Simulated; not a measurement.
# SiTe5 polymorphs, one row open

Computed with DFT PBE, scalar-relativistic, plane waves, PAW. All cells share a 420 eV cutoff and Γ-centred k meshes spaced at most about 0.3 Å⁻¹ (about 0.25 or finer for metals, 2π included). No spin polarisation.

These are static total energies at zero pressure. Rows are sorted by volume; energies count from the lowest form computed. Coordination counts Te atoms around Si (those within 1.25 times the shortest such distance or 1.15 times the sum of covalent radii, 1.27 where that leaves under three; a plus sign parts nearer from farther groups; the shortest distance is added where it exceeds 1.18 times the sum of covalent radii).

```
row                form    source  atoms        coordination  V (Å³/atom)  gap on mesh (eV)  ΔE (meV/atom)
  1              P6/mmm  invented      6  Si 2+12 from 3.2 Å         28.1                 0            230
  2               P-6m2  invented      6                Si 6         28.6                 0              0
  3               F-43m  invented      6    Si 16 from 3.7 Å         29.4                 0            523
  4               P-62m  invented      6                Si 6         29.4                 0             36
  5  CaCu5 type, P6/mmm  invented      6  Si 6+12 from 3.6 Å         31.5                 0              ?
```

The cell of row 5:

```
CELL_PARAMETERS angstrom
6.16202 0.00000 0.00000
-3.08101 5.33647 0.00000
0.00000 0.00000 5.74312
ATOMIC_POSITIONS crystal
Si 0.00000 0.00000 0.00000
Te 0.33333 0.66667 0.00000
Te 0.66667 0.33333 0.00000
Te 0.50000 0.00000 0.50000
Te 0.50000 0.50000 0.50000
Te 0.00000 0.50000 0.50000
```

Question: How far above the lowest form does the open row lie?

Answer: 0.51 eV/atom, which puts it above row 1 and below row 3. Counting Te atoms around Si, row 5 has Si 6+12 from 3.6 Å and the lowest form (row 2) has Si 6.

An observed structure of this formula, if there is one, may be missing.

For metals, differences of a few meV/atom aren't resolved. These runs have no spin–orbit coupling, which can matter for Te. Cells relaxed within their symmetry can be saddle points. Some types were kept out of the candidates beforehand, so the set may lack a known form.

The energies follow how closely Te can approach Si. The two forms with six Te neighbours at bonding distance lie lowest, and the cost rises through rows 1, 5 and 3 as the shortest Si–Te contact lengthens from 3.2 to 3.7 Å. Volume alone doesn't explain this: rows 3 and 4 both have 29.4 Å³/atom but differ greatly in energy. The CaCu5 type normally places a large, electropositive atom in the roomy Ca site. Si is smaller than Te and bonds covalently through its s and p orbitals, so in that cage it has many neighbours but no normal Si–Te bond. Differences in the Te–Te network probably contribute as well.

Even the lowest form is chemically unusual, since Si in tellurides at ambient pressure normally has four neighbours in a tetrahedral arrangement. The absence of a gap throughout therefore describes these dense frameworks and needn't carry over to a Te-rich phase with tetrahedral Si. Nor does the ranking show whether any of them would survive decomposition into a silicon telluride and elemental tellurium.
